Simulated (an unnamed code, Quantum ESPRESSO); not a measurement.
# Nb(110), 5 layers, one monolayer of B on top sites: vacuum level and surface dipole, part 3 of 5

Wanted: work functions and the surface dipole of Nb(110), 5 layers, one monolayer of B on top sites at several levels, with their cost.

Quantum ESPRESSO 7.5; plane-wave DFT, PBE, GBRV ultrasoft pseudopotentials; geometry and cross-check by the unnamed code with PAW datasets.

So far. Step 4 (Potential by pp.x): The vacuum is flat to 0.8 meV/Å, so its level is well defined. Inside the slab the curve depends on the local part of the pseudopotentials; only the vacuum level has a meaning of its own. Step 5 (Planar and running averages): Where the running mean is not flat inside, average.x's window, rounded to the grid, doesn't match the spacings there.

## Step 6: Valence density

The density shows how far the electrons spill into the vacuum.

The input, rho.in:

```
&inputpp
  prefix = 'scf'
  outdir = './out'
  filplot = 'rho.dat'
  plot_num = 0
/
```

The run is started by

```console
> OMP_NUM_THREADS=1 mpirun -n 4 pp.x -in rho.in > rho.out
```

Log:

```text
[banner, memory and clock lines left out]
Program POST-PROC v.7.5 starts

          URL

     ./out/scf.save/

     IMPORTANT: XC functional enforced from input :
     Exchange-correlation= PBE
                           (   1   4   3   4   0   0   0)
     Any further DFT definition will be discarded
     Please, verify this is what you really want

     Check: negative core charge=   -0.000001

     negative rho (up, down):  3.194E-03 0.000E+00

     Adding external electric field

     Computed dipole along edir(3) :
        Dipole               -0.0683 Ry au,         -0.1736 Debye
        Dipole field         -0.0006 Ry au,

        Potential amp.        0.0599 Ry
        Total length         51.4014 bohr

     Calling punch_plot, plot_num =   0
     Writing data to file  rho.dat
     Message from routine chdens:
     namelist plot not found or invalid, exiting
```

Read from the output:

- electrons by integration: 68.00 e

The valence density, planar mean oscillates, so the rows of the table below give means over windows of 2.33 Å about each position, cut where the curve ends. Its maxima inside the range that stand out by 2 % of the span (Å: e/Å³): 8.3: 1.23, 10.6: 1.22, 12.9: 1.22, 15.4: 1.22, 17.6: 1.24, 19.5: 0.250. Its minima: 9.4: 0.262, 11.8: 0.259, 14.1: 0.247, 16.4: 0.277, 18.9: 0.202.

Mean over planes. Table of valence density, planar mean by z; means over each step:

z (Å), valence density, planar mean (e/Å³) and a bar:
```
     3.50       0.00 
     5.83       0.02 #
     8.16       0.69 #############################
    10.48       0.72 ##############################
    12.82       0.72 ##############################
    15.14       0.72 ##############################
    17.48       0.72 ##############################
    19.80       0.19 ########
    22.13       0.01 
    24.46       0.00
```

Valence density in the ca plane at fractional y = 0.000, with atoms of Nb and B within 0.2 Å of it. It is the smooth field of the valence electrons, not physical close to the nuclei.

Ten steps, logarithmic in the rise over the least value, from '0' (0.0 e/Å³) to '9' (4.2 e/Å³), each cell a mean:
```
33446999964333344799986565553100000000000000
44445799754444444589965455542100000000000000
44444566543444444456543334332100000000000000
44434444433444444444433333221000000000000000
44434455443444444445543333321000000000000000
44444688644444444578754444432100000000000000
43446999954444444799985555543100000000000000
33447999964343345899996665553100000000000000
```
Columns run along c (16.0 Å, from fractional 0.38 to 0.94 of the cell), rows up along a (2.9 Å). Atoms in or near the plane, at fractional coordinates: Nb at (0.46, 0.00), Nb at (0.62, 0.00), B at (0.70, 0.00).

The density integrates to 68.000 electrons, as the 68 of the input ask.

## Step 7: Projections on atomic orbitals

Projections on atomic orbitals tell which layers and orbitals hold the states near the zero of energy.

The input, pdos.in:

```
&projwfc
  prefix = 'scf'
  outdir = './out'
  filpdos = 'pdos'
  Emin = -2.889
  Emax = 9.111
  DeltaE = 0.1
  ngauss = 0
  degauss = 0.01
/
```

The run is started by

```console
> OMP_NUM_THREADS=1 mpirun -n 4 projwfc.x -in pdos.in > pdos.out
```

Log:

```text
[banner, memory and clock lines left out]
Program PROJWFC v.7.5 starts

          URL

     ./out/scf.save/

     IMPORTANT: XC functional enforced from input :
     Exchange-correlation= PBE
                           (   1   4   3   4   0   0   0)
     Any further DFT definition will be discarded
     Please, verify this is what you really want

     Check: negative core charge=   -0.000001

     negative rho (up, down):  3.194E-03 0.000E+00

     Adding external electric field

     Computed dipole along edir(3) :
        Dipole               -0.0683 Ry au,         -0.1736 Debye
        Dipole field         -0.0006 Ry au,

        Potential amp.        0.0599 Ry
        Total length         51.4014 bohr

     Gaussian broadening (read from input): ngauss,degauss=   0    0.010000

     Calling projwave ....
     one sub-group per band group will be used

     linear algebra parallelized on   4 procs

  Problem Sizes
  natomwfc =           69
  nx       =           35
  nbnd     =           41
  nkstot   =           52
  npwx     =         1618
  nkb      =           98

     Atomic states used for projection
     (read from pseudopotential files):

     state #   1: atom   1 (Nb ), wfc  1 (l=0 m= 1)
     state #   2: atom   1 (Nb ), wfc  2 (l=1 m= 1)
     state #   3: atom   1 (Nb ), wfc  2 (l=1 m= 2)
     state #   4: atom   1 (Nb ), wfc  2 (l=1 m= 3)
     state #   5: atom   1 (Nb ), wfc  3 (l=2 m= 1)
     state #   6: atom   1 (Nb ), wfc  3 (l=2 m= 2)
     state #   7: atom   1 (Nb ), wfc  3 (l=2 m= 3)
     state #   8: atom   1 (Nb ), wfc  3 (l=2 m= 4)
     state #   9: atom   1 (Nb ), wfc  3 (l=2 m= 5)
     state #  10: atom   1 (Nb ), wfc  4 (l=0 m= 1)
     state #  11: atom   1 (Nb ), wfc  5 (l=1 m= 1)
     state #  12: atom   1 (Nb ), wfc  5 (l=1 m= 2)
     state #  13: atom   1 (Nb ), wfc  5 (l=1 m= 3)
     state #  14: atom   2 (Nb ), wfc  1 (l=0 m= 1)
     state #  15: atom   2 (Nb ), wfc  2 (l=1 m= 1)
     state #  16: atom   2 (Nb ), wfc  2 (l=1 m= 2)
     state #  17: atom   2 (Nb ), wfc  2 (l=1 m= 3)
     state #  18: atom   2 (Nb ), wfc  3 (l=2 m= 1)
     state #  19: atom   2 (Nb ), wfc  3 (l=2 m= 2)
     state #  20: atom   2 (Nb ), wfc  3 (l=2 m= 3)
     state #  21: atom   2 (Nb ), wfc  3 (l=2 m= 4)
     state #  22: atom   2 (Nb ), wfc  3 (l=2 m= 5)
     state #  23: atom   2 (Nb ), wfc  4 (l=0 m= 1)
     state #  24: atom   2 (Nb ), wfc  5 (l=1 m= 1)
     state #  25: atom   2 (Nb ), wfc  5 (l=1 m= 2)
     state #  26: atom   2 (Nb ), wfc  5 (l=1 m= 3)
     state #  27: atom   3 (Nb ), wfc  1 (l=0 m= 1)
     state #  28: atom   3 (Nb ), wfc  2 (l=1 m= 1)
     state #  29: atom   3 (Nb ), wfc  2 (l=1 m= 2)
     state #  30: atom   3 (Nb ), wfc  2 (l=1 m= 3)
     state #  31: atom   3 (Nb ), wfc  3 (l=2 m= 1)
     state #  32: atom   3 (Nb ), wfc  3 (l=2 m= 2)
     state #  33: atom   3 (Nb ), wfc  3 (l=2 m= 3)
     state #  34: atom   3 (Nb ), wfc  3 (l=2 m= 4)
     state #  35: atom   3 (Nb ), wfc  3 (l=2 m= 5)
     state #  36: atom   3 (Nb ), wfc  4 (l=0 m= 1)
     state #  37: atom   3 (Nb ), wfc  5 (l=1 m= 1)
     state #  38: atom   3 (Nb ), wfc  5 (l=1 m= 2)
     state #  39: atom   3 (Nb ), wfc  5 (l=1 m= 3)
     state #  40: atom   4 (Nb ), wfc  1 (l=0 m= 1)
     state #  41: atom   4 (Nb ), wfc  2 (l=1 m= 1)
     state #  42: atom   4 (Nb ), wfc  2 (l=1 m= 2)
     state #  43: atom   4 (Nb ), wfc  2 (l=1 m= 3)
     state #  44: atom   4 (Nb ), wfc  3 (l=2 m= 1)
     state #  45: atom   4 (Nb ), wfc  3 (l=2 m= 2)
     state #  46: atom   4 (Nb ), wfc  3 (l=2 m= 3)
     state #  47: atom   4 (Nb ), wfc  3 (l=2 m= 4)
     state #  48: atom   4 (Nb ), wfc  3 (l=2 m= 5)
     state #  49: atom   4 (Nb ), wfc  4 (l=0 m= 1)
     state #  50: atom   4 (Nb ), wfc  5 (l=1 m= 1)
     state #  51: atom   4 (Nb ), wfc  5 (l=1 m= 2)
     state #  52: atom   4 (Nb ), wfc  5 (l=1 m= 3)
     state #  53: atom   5 (Nb ), wfc  1 (l=0 m= 1)
     state #  54: atom   5 (Nb ), wfc  2 (l=1 m= 1)
     state #  55: atom   5 (Nb ), wfc  2 (l=1 m= 2)
     state #  56: atom   5 (Nb ), wfc  2 (l=1 m= 3)
     state #  57: atom   5 (Nb ), wfc  3 (l=2 m= 1)
     state #  58: atom   5 (Nb ), wfc  3 (l=2 m= 2)
     state #  59: atom   5 (Nb ), wfc  3 (l=2 m= 3)
     state #  60: atom   5 (Nb ), wfc  3 (l=2 m= 4)
     state #  61: atom   5 (Nb ), wfc  3 (l=2 m= 5)
     state #  62: atom   5 (Nb ), wfc  4 (l=0 m= 1)
     state #  63: atom   5 (Nb ), wfc  5 (l=1 m= 1)
     state #  64: atom   5 (Nb ), wfc  5 (l=1 m= 2)
     state #  65: atom   5 (Nb ), wfc  5 (l=1 m= 3)
     state #  66: atom   6 (B  ), wfc  1 (l=0 m= 1)
     state #  67: atom   6 (B  ), wfc  2 (l=1 m= 1)
     state #  68: atom   6 (B  ), wfc  2 (l=1 m= 2)
     state #  69: atom   6 (B  ), wfc  2 (l=1 m= 3)

[... projections of each state ...]
Lowdin Charges:

     Atom #   1: total charge =  12.9861, s =  2.2619,
     Atom #   1: total charge =  12.9861, p =  6.6136, pz=  2.1684, px=  2.2090, py=  2.2362,
     Atom #   1: total charge =  12.9861, d =  4.1106, dz2=  0.7887, dxz=  0.7524, dyz=  0.8260, dx2-y2=  0.8084, dxy=  0.9351,
     Atom #   2: total charge =  12.9846, s =  2.1840,
     Atom #   2: total charge =  12.9846, p =  6.7133, pz=  2.2433, px=  2.2308, py=  2.2392,
     Atom #   2: total charge =  12.9846, d =  4.0874, dz2=  0.8204, dxz=  0.7023, dyz=  0.9089, dx2-y2=  0.7688, dxy=  0.8869,
     Atom #   3: total charge =  13.0005, s =  2.1816,
     Atom #   3: total charge =  13.0005, p =  6.7020, pz=  2.2405, px=  2.2318, py=  2.2297,
     Atom #   3: total charge =  13.0005, d =  4.1170, dz2=  0.8502, dxz=  0.7329, dyz=  0.8601, dx2-y2=  0.7779, dxy=  0.8959,
     Atom #   4: total charge =  13.0233, s =  2.1842,
     Atom #   4: total charge =  13.0233, p =  6.7141, pz=  2.2410, px=  2.2359, py=  2.2372,
     Atom #   4: total charge =  13.0233, d =  4.1251, dz2=  0.8822, dxz=  0.7267, dyz=  0.8594, dx2-y2=  0.7644, dxy=  0.8923,
     Atom #   5: total charge =  13.1774, s =  2.2163,
     Atom #   5: total charge =  13.1774, p =  6.7807, pz=  2.2707, px=  2.2522, py=  2.2579,
     Atom #   5: total charge =  13.1774, d =  4.1805, dz2=  1.0481, dxz=  0.6719, dyz=  0.7735, dx2-y2=  0.7641, dxy=  0.9229,
     Atom #   6: total charge =   2.7669, s =  1.3227,
     Atom #   6: total charge =   2.7669, p =  1.4442, pz=  0.5205, px=  0.5046, py=  0.4191,
     Atom #   6: total charge =   2.7669, d =  0.0000, dz2=  0.0000, dxz=  0.0000, dyz=  0.0000, dx2-y2=  0.0000, dxy=  0.0000,
     Spilling Parameter:   0.0009
```

Numbers from this step:

```
spilling of the projection : 9.00e-4
```

Projected DOS an atom over height of the atomic layer and energy from the Fermi level. Columns are the atomic layers from the bottom up.

Values in states/eV, 22 rows by 6 columns, each cell a mean:
```
1.26 0.56 0.50 0.61 0.63 0.83
1.11 0.41 0.42 0.44 0.57 0.86
1.24 0.79 0.83 0.99 0.89 0.87
1.67 1.34 1.60 1.21 1.35 0.63
2.02 1.23 1.41 1.36 1.52 0.72
1.68 1.21 1.44 1.30 1.49 0.72
1.91 2.05 1.87 1.93 1.52 0.60
0.92 0.98 1.07 0.99 1.00 0.33
0.98 1.07 0.94 1.19 1.22 0.28
1.35 1.62 1.28 1.53 1.34 0.25
0.80 1.21 1.07 1.04 0.80 0.16
0.44 0.74 0.89 0.78 0.48 0.13
0.17 0.21 0.21 0.28 0.25 0.25
0.10 0.13 0.12 0.15 0.27 0.45
0.06 0.09 0.10 0.10 0.23 0.39
0.04 0.07 0.08 0.07 0.26 0.45
0.01 0.02 0.02 0.02 0.15 0.24
0.00 0.00 0.00 0.01 0.22 0.33
0.00 0.00 0.00 0.01 0.15 0.20
0.00 0.00 0.00 0.01 0.21 0.24
0.00 0.00 0.00 0.01 0.14 0.14
0.00 0.00 0.00 0.00 0.00 0.00
```
Columns: height of the atomic layer (Å) from 8.3 to 19.8; rows upwards: energy from the Fermi level (eV) from -8.00 to 1.40.

The atomic orbitals miss 0.1 % of the occupied states; for empty states the projections can miss much more.

## Step 8: Ground state: open boundaries by the effective screening medium

Open boundaries by another road: assume_isolated = 'esm' with bc1, the slab centred on z = 0.

The input, esm.in:

```
&control
  prefix = 'esm'
  outdir = './out'
  pseudo_dir = './pseudo'
  calculation = 'scf'
  tprnfor = .true.
/
&system
  ibrav = 0
  nat = 6
  ntyp = 2
  ecutwfc = 40
  ecutrho = 200
  occupations = 'smearing'
  smearing = 'mv'
  degauss = 0.02
  assume_isolated = 'esm'
  esm_bc = 'bc1'
/
&electrons
  conv_thr = 1e-07
  mixing_beta = 0.4
  electron_maxstep = 120
  mixing_mode = 'local-TF'
/
ATOMIC_SPECIES
  Nb  92.9064  nb_pbe_v1.uspp.F.UPF
  B   10.8100  b_pbe_v1.4.uspp.F.UPF
CELL_PARAMETERS angstrom
  2.33345237790000 -1.65000000000000 0.00000000000000
  2.33345237790000 1.65000000000000 0.00000000000000
  0.00000000000000 0.00000000000000 28.33380951170000
ATOMIC_POSITIONS crystal
  Nb  0.000000000000 0.000000000000 -0.203007532726
  Nb  0.500000000000 0.500000000000 -0.120651774026
  Nb  0.000000000000 0.000000000000 -0.038296015426
  Nb  0.500000000000 0.500000000000 0.045593583953
  Nb  -0.000000000000 0.000000000000 0.125814765123
  B   -0.000000000000 -0.000000000000 0.203007532726
K_POINTS automatic
  10 10 1 0 0 0
```

The run is started by

```console
> OMP_NUM_THREADS=1 mpirun -n 4 pw.x -nk 4 -in esm.in > esm.out
```

Log:

```text
[banner, memory and clock lines left out]
Program PWSCF v.7.5 starts
[citation notice left out]

[...]
Message from routine setup:
[...]
bravais-lattice index     =            0
     lattice parameter (alat)  =       5.4006  a.u.
     unit-cell volume          =    1472.3615 (a.u.)^3
     number of atoms/cell      =            6
     number of atomic types    =            2
     number of electrons       =        68.00
     number of Kohn-Sham states=           41
     kinetic-energy cutoff     =      40.0000  Ry
     charge density cutoff     =     200.0000  Ry
     scf convergence threshold =      1.0E-07
     mixing beta               =       0.4000
     number of iterations used =            8  local-TF  mixing
     Exchange-correlation=  SLA  PW   PBX  PBC
                           (   1   4   3   4   0   0   0)

     Effective Screening Medium Method
     Boundary Conditions: Vacuum-Slab-Vacuum
     total charge in unit cell        =   0.0000
     grid points for fit at edges     =        4

[...]
PseudoPot. # 1 for Nb read from file:
     ./pseudo/nb_pbe_v1.uspp.F.UPF
     Pseudo is Ultrasoft + core correction, Zval = 13.0
     Generated by new atomic code, or converted to UPF format
     Using radial grid of  887 points,  6 beta functions with:
                l(1) =   0
                l(2) =   0
                l(3) =   1
                l(4) =   1
                l(5) =   2
                l(6) =   2
     Q(r) pseudized with  6 coefficients,  rinner =    1.000   1.000   1.000
                                                       1.000   1.000

     PseudoPot. # 2 for B  read from file:
     ./pseudo/b_pbe_v1.4.uspp.F.UPF
     Pseudo is Ultrasoft + core correction, Zval =  3.0
     Generated by new atomic code, or converted to UPF format
     Using radial grid of  781 points,  4 beta functions with:
                l(1) =   0
                l(2) =   0
                l(3) =   1
                l(4) =   1
     Q(r) pseudized with  8 coefficients,  rinner =    1.100   1.100   1.100

     atomic species   valence    mass     pseudopotential
     Nb               13.00    92.90640     Nb( 1.00)
     B                 3.00    10.81000     B ( 1.00)

      4 Sym. Ops. (no inversion) found

[...]
number of k points=    31  Marzari-Vanderbilt smearing, width (Ry)=  0.0200
[...]
Dense  grid:    70217 G-vectors     FFT dimensions: (  25,  25, 243)

     Smooth grid:    50303 G-vectors     FFT dimensions: (  24,  24, 216)

     Check: negative core charge=   -0.000001

     Initial potential from superposition of free atoms

     starting charge      67.9861, renormalised to      68.0000

     negative rho (up, down):  3.068E-03 0.000E+00
     Starting wfcs are   69 randomized atomic wfcs

     Self-consistent Calculation

     iteration #  1     ecut=    40.00 Ry     beta= 0.40
     Davidson diagonalization with overlap
     ethr =  1.00E-02,  avg # of iterations =  1.3

     negative rho (up, down):  1.385E-03 0.000E+00

     total energy              =    -595.60645613 Ry
     estimated scf accuracy    <       4.67795531 Ry

     iteration #  2     ecut=    40.00 Ry     beta= 0.40
[...]
negative rho (up, down):  6.680E-04 0.000E+00

[...]
total energy              =    -595.61255904 Ry
     estimated scf accuracy    <       0.91255587 Ry

     iteration #  3     ecut=    40.00 Ry     beta= 0.40
[...]
negative rho (up, down):  3.600E-04 0.000E+00

[...]
total energy              =    -595.62349806 Ry
     estimated scf accuracy    <       0.18010539 Ry

     iteration #  4     ecut=    40.00 Ry     beta= 0.40
[...]
negative rho (up, down):  1.896E-04 0.000E+00

[...]
total energy              =    -595.66886113 Ry
     estimated scf accuracy    <       0.09839362 Ry

     iteration #  5     ecut=    40.00 Ry     beta= 0.40
[...]
negative rho (up, down):  1.026E-04 0.000E+00

[...]
total energy              =    -595.67588931 Ry
     estimated scf accuracy    <       0.06122295 Ry

     iteration #  6     ecut=    40.00 Ry     beta= 0.40
[...]
negative rho (up, down):  7.513E-05 0.000E+00

[...]
total energy              =    -595.68664276 Ry
     estimated scf accuracy    <       0.03682425 Ry

[...]
iteration # 33     ecut=    40.00 Ry     beta= 0.40
[...]
negative rho (up, down):  3.194E-03 0.000E+00

[...]
total energy              =    -595.68620617 Ry
     estimated scf accuracy    <       0.00000039 Ry

     iteration # 34     ecut=    40.00 Ry     beta= 0.40
[...]
negative rho (up, down):  3.189E-03 0.000E+00

[...]
total energy              =    -595.68619991 Ry
     estimated scf accuracy    <       0.00000041 Ry

     iteration # 35     ecut=    40.00 Ry     beta= 0.40
[...]
negative rho (up, down):  3.189E-03 0.000E+00

[...]
total energy              =    -595.68616208 Ry
     estimated scf accuracy    <       0.00000024 Ry

     iteration # 36     ecut=    40.00 Ry     beta= 0.40
[...]
negative rho (up, down):  3.195E-03 0.000E+00

[...]
End of self-consistent calculation

          k = 0.0000 0.0000 0.0000 (  6353 PWs)   bands (ev):

   -59.6450 -59.4363 -59.3763 -59.2882 -59.2305 -36.0968 -35.9371 -35.5873
   -35.2835 -35.1797 -35.1599 -35.0317 -35.0097 -34.8873 -34.8863 -34.7994
   -34.7867 -34.7677 -34.7606 -34.7377 -12.5262 -10.6309  -9.8105  -8.9326
    -8.7175  -8.5741  -6.6394  -6.3846  -6.2972  -5.8768  -5.4213  -5.3038
    -4.9162  -4.8941  -4.8323  -4.4477  -4.1028  -3.7597  -3.2785  -2.4127
    -2.3170

          k = 0.0612 0.0866 0.0000 (  6350 PWs)   bands (ev):

   -59.6322 -59.4200 -59.3630 -59.2789 -59.2236 -36.0645 -35.9201 -35.6071
   -35.3446 -35.2391 -35.1857 -35.0598 -35.0283 -34.9813 -34.8739 -34.8560
   -34.8228 -34.8164 -34.7974 -34.7723 -12.3610 -10.3417  -9.5420  -8.6521
    -8.4300  -8.2835  -6.5710  -6.3502  -6.2270  -5.8449  -5.5263  -5.2829
    -5.2041  -5.0339  -4.7358  -4.5101  -4.4130  -3.8831  -3.5703  -2.6330
    -2.5236

[...]
the Fermi energy is    -5.0193 ev

!    total energy              =    -595.68617349 Ry
     estimated scf accuracy    <       0.00000004 Ry
     smearing contrib. (-TS)   =       0.00114397 Ry
     internal energy E=F+TS    =    -595.68731746 Ry

     The total energy is F=E-TS. E is the sum of the following terms:
     one-electron contribution =   16247.39214487 Ry
     hartree contribution      =   -8143.71559219 Ry
     xc contribution           =     -94.63536795 Ry
     ewald contribution        =   -8604.72850219 Ry

     convergence has been achieved in  36 iterations

     negative rho (up, down):  3.195E-03 0.000E+00

     Forces acting on atoms (cartesian axes, Ry/au):

     atom    1 type  1   force =     0.00000000    0.00000000    0.01367153
     atom    2 type  1   force =     0.00000000    0.00000000   -0.01578227
     atom    3 type  1   force =     0.00000000    0.00000000    0.00362228
     atom    4 type  1   force =     0.00000000    0.00000000    0.00105795
     atom    5 type  1   force =     0.00000000    0.00000000   -0.00151552
     atom    6 type  2   force =     0.00000000    0.00000000   -0.00074184

     Total force =     0.021286     Total SCF correction =     0.001715

[...]
```

Numbers from this step:

* free energy: -8104.7233 eV
* Fermi energy: -5.019 eV
* vacuum line at the lower end of the cell, over the Fermi level: 4.592 eV
* vacuum line at the upper end of the cell, over the Fermi level: 5.446 eV

The potential energy, planar mean oscillates, so the rows of the table below give means over windows of 2.33 Å about each position, cut where the curve ends. Its maxima inside the range that stand out by 2 % of the span (Å: eV): -4.5: -1.14, -2.2: -1.19, 0.1: -0.867, 2.5: -1.71, 4.9: 1.43. Its minima: -5.7: -31.1, -3.4: -31.0, -1.1: -31.0, 1.3: -31.1, 3.6: -30.9, 5.7: -7.17.

Electrostatic potential energy of an electron; zero at the Fermi level. Table of potential energy, planar mean by z; means over each step:

```tsv
z (Å)	potential energy, planar mean (eV)
-12.95	4.59
-10.62	4.59
-8.29	4.03
-5.96	-13.7
-3.62	-13.8
-1.29	-13.9
1.04	-13.8
3.37	-14.0
5.70	-1.38
8.02	5.22
10.36	5.45
12.69	5.45
```

The vacuum levels are read from the outermost 0.7 Å of the cell on either side.

The run needed 36 iterations to bring the estimated error under 1e-07 Ry; the largest force on any atom, held or free, is 0.41 eV/Å.

The upper level is 5.446 eV against 5.443 eV from the periodic run.

(Continued in part 4 of 5.)

[Logs are printed without paths, hosts, clocks, repeated set-up lines and the standing remarks that a program may print on its own settings, such as how far it seeks lower states.]

[Hosts, paths, dates, database ids (printed as entryN), source tags and the programs' standing remarks are cut or masked in the printed files.]

[Maps of the electrostatic potential energy from the unnamed code leave out the sawtooth potential of an applied field or a dipole correction, so their vacuum need not be flat; planar profiles and work functions include it.]
